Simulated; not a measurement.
## SiTe₂: eigenvalues along the path

```
Si Te
1.0
     0.00000    3.47353    3.47353
     3.47353    0.00000    3.47353
     3.47353    3.47353    0.00000
Si Te
1 2
Direct
  0.00000 0.00000 0.00000
  0.25000 0.25000 0.25000
  0.75000 0.75000 0.75000
```

Atom numbers follow the list: Si1, Te2, Te3.

The structure comes from a relaxation in the same program, started in the fluorite type, and has space group Fm-3m. Whether it is a known phase or the ground state wasn't checked.

No spin–orbit coupling, which matters for the heavy atoms here.

All numbers below come from DFT, PBE, all-electron LAPW, scalar-relativistic.

Settings: a Γ-centred 10×10×10 k mesh, Fermi–Dirac smearing of 0.05 eV, basis error target 1 meV/atom, no spin polarisation.

Path points, in fractions of the reciprocal vectors: Γ (0.000, 0.000, 0.000), X (0.500, 0.000, 0.500), U (0.625, 0.250, 0.625), K (0.375, 0.375, 0.750), L (0.500, 0.500, 0.500), W (0.500, 0.250, 0.750). Levels in eV from the Fermi level; bands 23 to 34, counted from the lowest band of the run. The gap is zero.

```
# k(1/Å) point b23 b24 b25 b26 b27 b28 b29 b30 b31 b32 b33 b34
0.000 Γ -13.33 -9.29 -4.40 -3.25 -3.25 -3.25 -1.84 -1.84 -1.84 1.55 1.55 1.55
0.113 - -13.29 -9.36 -4.60 -3.41 -3.41 -3.09 -1.73 -1.67 -1.67 1.28 1.65 1.65
0.226 - -13.17 -9.52 -5.10 -3.75 -3.75 -2.65 -1.54 -1.30 -1.30 0.84 1.93 1.93
0.339 - -12.98 -9.74 -5.75 -4.11 -4.11 -1.97 -1.48 -0.88 -0.88 0.63 2.37 2.37
0.452 - -12.73 -9.98 -6.46 -4.44 -4.44 -1.63 -1.13 -0.45 -0.45 0.76 2.89 2.89
0.565 - -12.43 -10.18 -7.16 -4.72 -4.72 -1.87 -0.18 -0.03 -0.03 1.09 3.36 3.36
0.678 - -12.12 -10.34 -7.78 -4.92 -4.92 -2.09 0.35 0.35 0.77 1.47 3.64 3.64
0.791 - -11.86 -10.44 -8.23 -5.04 -5.04 -2.23 0.63 0.63 1.55 1.79 3.69 3.69
0.904 X -11.76 -10.47 -8.40 -5.08 -5.08 -2.27 0.74 0.74 1.88 1.92 3.67 3.67
0.944 - -11.75 -10.48 -8.40 -5.08 -5.08 -2.25 0.67 0.72 1.88 2.00 3.63 3.66
0.984 - -11.74 -10.51 -8.40 -5.06 -5.06 -2.19 0.48 0.66 1.86 2.19 3.52 3.62
1.024 - -11.72 -10.56 -8.39 -5.03 -5.03 -2.10 0.24 0.57 1.83 2.44 3.37 3.55
1.064 - -11.68 -10.62 -8.37 -5.00 -4.99 -1.97 -0.02 0.44 1.78 2.70 3.19 3.45
1.104 - -11.64 -10.70 -8.35 -4.95 -4.94 -1.81 -0.28 0.29 1.73 2.97 3.01 3.34
1.144 - -11.60 -10.80 -8.31 -4.90 -4.88 -1.62 -0.55 0.12 1.66 2.83 3.22 3.23
1.184 - -11.54 -10.91 -8.27 -4.84 -4.81 -1.42 -0.81 -0.06 1.58 2.66 3.08 3.48
1.224 U -11.47 -11.03 -8.21 -4.78 -4.73 -1.21 -1.06 -0.25 1.49 2.52 2.93 3.70
1.293 - -11.44 -11.09 -8.17 -4.98 -4.40 -1.40 -1.07 -0.16 1.41 2.33 2.99 3.76
1.363 - -11.39 -11.16 -8.14 -5.16 -3.97 -1.91 -0.95 0.08 1.27 2.09 3.16 3.74
1.432 - -11.35 -11.22 -8.12 -5.27 -3.50 -2.45 -0.86 0.33 1.10 1.90 3.35 3.65
1.501 - -11.31 -11.26 -8.11 -5.31 -3.04 -2.94 -0.83 0.45 1.01 1.84 3.51 3.52
1.570 - -11.35 -11.22 -8.12 -5.27 -3.50 -2.45 -0.86 0.33 1.10 1.90 3.35 3.65
1.640 - -11.39 -11.16 -8.14 -5.16 -3.97 -1.91 -0.95 0.08 1.27 2.09 3.16 3.74
1.709 - -11.44 -11.09 -8.17 -4.98 -4.40 -1.40 -1.07 -0.16 1.41 2.33 2.99 3.76
1.778 K -11.47 -11.03 -8.21 -4.78 -4.73 -1.21 -1.06 -0.25 1.49 2.52 2.93 3.70
1.898 - -11.44 -11.23 -7.94 -4.55 -4.43 -1.75 -0.85 -0.61 1.16 2.28 2.48 4.17
2.018 - -11.87 -10.93 -7.57 -4.30 -4.04 -2.35 -1.44 -0.28 0.77 2.05 2.44 4.25
2.138 - -12.28 -10.59 -7.08 -4.04 -3.59 -2.82 -1.97 -0.24 0.32 1.68 2.58 3.88
2.258 - -12.64 -10.22 -6.50 -3.83 -3.16 -3.10 -2.42 -0.29 -0.16 1.41 2.15 3.23
2.378 - -12.94 -9.87 -5.86 -3.66 -3.35 -2.78 -2.62 -0.67 -0.42 1.28 1.58 2.54
2.498 - -13.15 -9.57 -5.19 -3.54 -3.39 -3.04 -2.21 -1.19 -0.84 1.30 1.34 2.00
2.617 - -13.29 -9.37 -4.63 -3.39 -3.31 -3.20 -1.93 -1.64 -1.48 1.45 1.45 1.66
2.737 Γ -13.33 -9.29 -4.40 -3.25 -3.25 -3.25 -1.84 -1.84 -1.84 1.55 1.55 1.55
2.835 - -13.30 -9.34 -4.56 -3.32 -3.27 -3.27 -1.84 -1.84 -1.52 1.52 1.52 1.53
2.933 - -13.21 -9.48 -4.95 -3.33 -3.33 -3.32 -1.84 -1.84 -0.87 1.50 1.50 1.51
3.031 - -13.07 -9.71 -5.42 -3.39 -3.39 -3.20 -1.88 -1.88 -0.21 1.57 1.57 1.66
3.129 - -12.86 -10.01 -5.85 -3.45 -3.45 -3.03 -1.97 -1.97 0.23 1.77 1.77 2.13
3.227 - -12.61 -10.36 -6.20 -3.49 -3.49 -2.86 -2.10 -2.10 0.48 2.09 2.09 2.86
3.325 - -12.31 -10.75 -6.44 -3.52 -3.52 -2.73 -2.22 -2.22 0.68 2.48 2.48 3.53
3.423 - -11.97 -11.15 -6.59 -3.53 -3.53 -2.65 -2.31 -2.31 0.86 2.83 2.83 3.82
3.521 L -11.71 -11.43 -6.64 -3.53 -3.53 -2.63 -2.34 -2.34 0.94 2.99 2.99 3.84
3.601 - -11.69 -11.43 -6.72 -3.64 -3.52 -2.90 -2.22 -1.91 0.84 2.96 3.05 3.76
3.681 - -11.65 -11.41 -6.94 -3.97 -3.48 -3.04 -1.87 -1.31 0.58 2.84 3.19 3.63
3.760 - -11.58 -11.37 -7.24 -4.37 -3.41 -3.06 -1.38 -0.67 0.25 2.61 3.34 3.56
3.840 - -11.50 -11.33 -7.56 -4.75 -3.30 -3.02 -0.84 -0.07 -0.05 2.32 3.47 3.55
3.920 - -11.40 -11.29 -7.86 -5.07 -3.17 -2.98 -0.60 -0.05 0.53 2.05 3.53 3.54
4.000 - -11.31 -11.26 -8.11 -5.31 -3.04 -2.94 -0.83 0.45 1.01 1.84 3.51 3.52
4.080 - -11.25 -11.23 -8.28 -5.45 -2.94 -2.91 -1.02 0.87 1.35 1.70 3.45 3.46
4.160 W -11.23 -11.23 -8.33 -5.50 -2.89 -2.89 -1.09 1.04 1.47 1.66 3.42 3.42
4.217 - -11.34 -11.10 -8.34 -5.49 -3.35 -2.41 -1.15 1.02 1.49 1.73 3.33 3.50
4.273 - -11.45 -10.98 -8.34 -5.45 -3.76 -1.91 -1.31 0.97 1.55 1.94 3.21 3.55
4.330 - -11.54 -10.85 -8.36 -5.39 -4.13 -1.52 -1.39 0.91 1.63 2.25 3.06 3.60
4.386 - -11.61 -10.73 -8.37 -5.31 -4.46 -1.74 -0.87 0.86 1.71 2.60 2.86 3.63
4.443 - -11.68 -10.63 -8.38 -5.23 -4.72 -1.95 -0.35 0.81 1.78 2.62 2.97 3.65
4.499 - -11.72 -10.54 -8.39 -5.15 -4.92 -2.12 0.14 0.77 1.84 2.34 3.31 3.66
4.556 - -11.75 -10.49 -8.40 -5.10 -5.04 -2.23 0.56 0.75 1.87 2.06 3.57 3.67
4.612 X -11.76 -10.47 -8.40 -5.08 -5.08 -2.27 0.74 0.74 1.88 1.92 3.67 3.67
```

The run behind this (3 atoms in its input) took 23 s (wall time) on one thread (processor not recorded). The program was a development build.
